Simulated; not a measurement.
Structure: SiO2 on the sites of polar orthorhombic HfO2 (relaxed group Pbcn), at its r2SCAN minimum. Space group Pbcn (No. 60), orthorhombic; conventional cell a = 4.071 Å, b = 5.030 Å, c = 4.483 Å, 7.65 Å³ an atom. Around Si lie 6 O at 1.76–1.82 Å; around O lie 3 Si at 1.76–1.82 Å.

```
Si O
1.0
     5.03003    0.00000    0.00000
     0.00000    4.07146    0.00000
     0.00000    0.00000    4.48294
Si O
4 8
Direct
  0.09811 0.25000 0.20433
  0.40189 0.25000 0.70433
  0.59811 0.75000 0.20433
  0.90189 0.75000 0.70433
  0.36793 0.01881 0.37394
  0.13207 0.01881 0.87394
  0.63207 0.51881 0.53472
  0.86793 0.51881 0.03472
  0.36793 0.48119 0.03472
  0.13207 0.48119 0.53472
  0.86793 0.98119 0.37394
  0.63207 0.98119 0.87394
```

3 runs of the program on this cell differ in the functional (and in the settings that go with it). Levels are in eV from each run's valence top; v1 is the last filled band, c1 the first empty one.

Run A, mean stress -2.1 GPa (compression positive):
```tsv
point	v2	v1	c1	c2
X	-0.46	-0.46	10.03	10.03
S	-0.59	-0.59	10.48	10.48
Y	-0.27	-0.27	9.82	9.82
Z	-0.53	-0.53	10.01	10.01
U	-0.90	-0.90	9.91	9.91
R	-1.14	-1.14	10.56	10.56
```

Run B, mean stress 0.0 GPa (compression positive):
```tsv
point	v2	v1	c1	c2
X	-0.40	-0.40	8.91	8.91
S	-0.51	-0.51	9.33	9.33
Y	-0.24	-0.24	8.67	8.67
Z	-0.49	-0.49	8.97	8.97
U	-0.82	-0.82	8.79	8.79
R	-1.04	-1.04	9.41	9.41
```

Run C, mean stress -2.1 GPa (compression positive):
```tsv
point	v2	v1	c1	c2
X	-0.46	-0.46	10.81	10.81
S	-0.59	-0.59	11.27	11.27
Y	-0.28	-0.28	10.60	10.60
Z	-0.53	-0.53	10.79	10.79
U	-0.90	-0.90	10.69	10.69
R	-1.14	-1.14	11.34	11.34
```

Problem. Match the runs to r2SCAN, HSE06, PBE0.

Solution. A is HSE06, B is r2SCAN, C is PBE0. In order of the gap: r2SCAN 6.75, HSE06 7.86, PBE0 8.63 eV. The stress vanishes for r2SCAN, which relaxed the cell.

These are computed values for a spin-unpolarised cell that may be hypothetical; none is a measurement.

The program warns that its thresholds are loose for a hybrid's stress.

The meshes of the hybrids are coarse, so their gaps aren't converged to the digits shown.

Wall times with 12 atoms in the input: PBE band structure, 2.3 s; r2SCAN single point, 4.7 s; r2SCAN relaxation, 5.3 s; PBE relaxation, 15 s; HSE06 single point, 30 s; PBE0 single point, 37 s. They ran on one NVIDIA H100 GPU, with 2 threads of AMD EPYC 7R13 (Zen 3). The times give a sense of scale, and aren't a controlled comparison. The hosts were shared, and the program was a development build.
